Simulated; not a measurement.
# LiH (zincblende type): a relaxation

The task is a relaxation on LiH (zincblende type). The structure is shown as the input types it.

Computed with an electronic-structure code (DFT, PBE, PAW with the program's default frozen-core files, scalar-relativistic, unless a step's input says otherwise).

## Step 1: Starting point

Symmetry: F-43m, No. 216, cubic system. The conventional cell has a = 4.465 Å, b = 4.465 Å, c = 4.465 Å, α = 90.00°, β = 90.00°, γ = 90.00°. Around Li (site symmetry -43m) lie 4 H at 1.93 Å. Around H (site symmetry -43m) lie 4 Li at 1.93 Å.

Coordinates:

```cif
data_structure
_symmetry_space_group_name_H-M 'P 1'
_symmetry_Int_Tables_number 1
_cell_length_a 3.1569
_cell_length_b 3.1569
_cell_length_c 3.1569
_cell_angle_alpha 60.000
_cell_angle_beta 60.000
_cell_angle_gamma 60.000
_cell_volume 22.25
loop_
_atom_site_label
_atom_site_type_symbol
_atom_site_fract_x
_atom_site_fract_y
_atom_site_fract_z
_atom_site_occupancy
Li1 Li 0.00000 0.00000 0.00000 1
H1 H 0.25000 0.25000 0.25000 1
```

## Step 2: The run

Contents of input.yaml:

```yaml
crystal:
  lattice:
    - [0.0, 2.2322827293, 2.2322827293]
    - [2.2322827293, 0.0, 2.2322827293]
    - [2.2322827293, 2.2322827293, 0.0]
  atoms:
    - { symbol: Li, position: [0.0, 0.0, 0.0] }
    - { symbol: H, position: [0.25, 0.25, 0.25] }
kpoints:
  mp_grid: { grid: [13, 13, 13] }
scf:
  occupations: { method: fermi_dirac, width: 0.05 }
  max_iter: 60
hamiltonian:
  xc: pbe
  pseudopotentials: { kind: paw }
output:
  forces: true
  stress: true
relax:
  f_tol: 0.005
  max_steps: 80
  cell: {}
basis:
  ecutwfc: "120 eV"
```

Command:

```console
dft run input.yaml --threads 1 --pin off --max-ram 2048MiB --backend cpu --events-out ev --progress --plain --runs-dir out
```

What happens when this is run?

This run ends as converged, with warnings (cutoff below recommended). Its log warns: «basis.ecutwfc = 120 eV is below the records' recommended 420 eV ...»

The suspect setting: basis.ecutwfc is 120 eV. With so few plane waves the basis is incomplete by a wide margin. The potentials' recommended cutoff is 420 eV.

The test: delete basis.ecutwfc (the default then holds).

Time and hardware: of two timed runs behind this (inputs of 2 atoms), the shorter needed 1 s of wall time and the longer 6.6 s, on one thread (processor not recorded). The program was a development build.
